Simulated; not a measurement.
The calculation used an electronic-structure code, DFT PBE, scalar-relativistic, plane waves, PAW. Settings: cutoff 420 eV, Γ-centred meshes spaced at most about 0.3 Å⁻¹, and about 0.25 Å⁻¹ or finer for metals (2π included), Gaussian smearing. Spin is collinear in cells that carry moments; the others ran without spin or lost their moments.

Temperature and zero-point effects are left out.

Question: Order these relaxed structures of MgZr2O2 by energy, lowest first, with the energy over the lowest of them.
A.
(no moments)
```
CELL_PARAMETERS angstrom
-2.91931 2.91931 3.98762
2.91931 -2.91931 3.98762
2.91931 2.91931 -3.98762
ATOMIC_POSITIONS crystal
Mg 0.50000 0.50000 0.00000
Zr 0.50000 0.00000 0.50000
Zr 0.00000 0.50000 0.50000
O 0.75000 0.25000 0.50000
O 0.25000 0.75000 0.50000
```

B.
(parallel moments up to 1.3 μB)
```
CELL_PARAMETERS angstrom
4.14320 0.00000 0.00000
0.00000 4.14320 0.00000
0.00000 0.00000 6.39336
ATOMIC_POSITIONS crystal
Mg 0.00000 0.00000 0.50000
Zr 0.50000 0.50000 0.50000
Zr 0.00000 0.00000 0.00000
O 0.00000 0.50000 0.50000
O 0.50000 0.00000 0.50000
```

C.
(no moments)
```
CELL_PARAMETERS angstrom
4.45756 0.00000 0.00000
0.00000 4.45756 0.00000
0.00000 0.00000 4.21184
ATOMIC_POSITIONS crystal
Mg 0.50000 0.50000 0.00000
Zr 0.50000 0.00000 0.50000
Zr 0.00000 0.50000 0.50000
O 0.50000 0.00000 0.00000
O 0.00000 0.50000 0.00000
```

Answer: C (0 meV/atom), A (586 meV/atom), B (627 meV/atom). Forms: C P4/mmm; A I4/mmm; B P4/mmm. Counting O atoms around Mg and Zr (those within 1.25 times the shortest such distance or 1.15 times the sum of covalent radii, 1.27 where that leaves under three; the shortest distance is added where it exceeds 1.18 times the sum of covalent radii; a slash parts the counts of unlike sites): C has Mg 4, Zr 2; A has Mg 8 from 3.5 Å, Zr 2; B has Mg 4, Zr 4/8 from 3.8 Å. All come from invented guesses. Shaken at random and relaxed again, C came back.

Another magnetic order may lie lower. Cells without such a test can be saddle points. Some types were kept out of the candidates beforehand, so the set may lack a known form.
